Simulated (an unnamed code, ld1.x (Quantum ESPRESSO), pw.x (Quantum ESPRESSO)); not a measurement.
Cr: does the TM potential hold in the solid?

| Item | Value |
| --- | --- |
| Element | Cr |
| Generator | ld1.x (Quantum ESPRESSO) 7.5 |
| Type | norm-conserving Troullier–Martins (Kleinman–Bylander form) |
| Functional | PBE |
| Relativity | scalar-relativistic |
| Frozen core | [Ar] |
| Valence charge | 6 |
| Reference configuration | 3d5 4s0 4p1 |
| Partial waves | 4s (bound, empty): rc 2.15 bohr; 4p (bound): rc 3.55 bohr; 4f channel at 0.1 Ry: rc 3.35 bohr; 3d (bound): rc 1.85 bohr |
| Local potential | the d channel |
| Core correction | Bessel-smoothed model core inside 1.85 bohr |

Atomic tests: cutoffs needed: 70 Ry and 90 Ry (the cutoffs (Ry, on a coarse ladder) from which the occupation-weighted sum of valence levels, in a spherical-Bessel basis at the reference potential, stays within 10 and 1 mRy of its value at 400 Ry); ghost test: ghost states, extra bound levels that the all-electron valence spectrum of the same l lacks: s at -125.5 eV, p at -41.3 eV; a true bound ghost makes a file unfit for plane-wave use (spherical-Bessel basis up to 400 Ry, 20 bohr box); configuration tests: 3 of 7 tests not solved or not reliable.

Crystal test: bcc Cr in pw.x 7.5, no spin, 16³ k-points, Fermi–Dirac smearing 0.01 Ry, cutoffs 110/440 Ry. The reference is all-electron LAPW (unnamed code) with the same functional, mesh and smearing; V0 and B0 come from Birch–Murnaghan fits to the pressures at five volumes. Errors are pseudo minus all-electron; Δ is the rms difference of the E(V) curves that follow from these fits, minima aligned, over ±6 % about the mean V0. Mesh and smearing are coarse, so the numbers serve the comparison and aren't converged zero-temperature values; the lattice is a test structure that the element need not adopt. Spin polarisation and strong correlation are left out, which matters for this element.

```csv
V (Å³/atom),P all-electron (GPa),P pseudo (GPa)
10.998,14.15,138.49
11.288,6.38,127.01
11.577,-0.44,116.56
11.866,-6.41,107.07
12.156,-11.64,98.40
```

All-electron: a0 = 2.849 Å (V0 = 11.56 Å³/atom), B0 = 256.7 GPa.

Pseudopotential: converged, but broken (pressure over 100 GPa off). The pressure does not cross zero within the volumes sampled, so no fit is given. The largest radius (3.55 bohr) exceeds half the bond length (2.33 bohr), so the spheres overlap, which is one possible source of error among others. Note: ghost states, extra bound levels that the all-electron valence spectrum of the same l lacks: s at -125.5 eV, p at -41.3 eV. A true bound ghost makes a file unfit for plane-wave use. Atomic configuration tests: 3 of 7 tests not solved or not reliable. A pressure error of this size marks a broken potential; the numbers have no physical meaning.

At the middle volume, how do free energy and pressure move when the wave cutoff is lowered (ecutrho kept at four times it)?

```json
{"cutoff (Ry)": "50", "shift of F (meV/atom)": "+763.1", "shift of P (GPa)": "-41.82"}
{"cutoff (Ry)": "66", "shift of F (meV/atom)": "+353.1", "shift of P (GPa)": "-5.83"}
{"cutoff (Ry)": "88", "shift of F (meV/atom)": "+77.1", "shift of P (GPa)": "-5.24"}
```

The run at the middle volume (145 k-points, 28 iterations) took about 98 s on one core of a shared host (Neoverse-N1, 64 threads, 124 GiB, load 57).
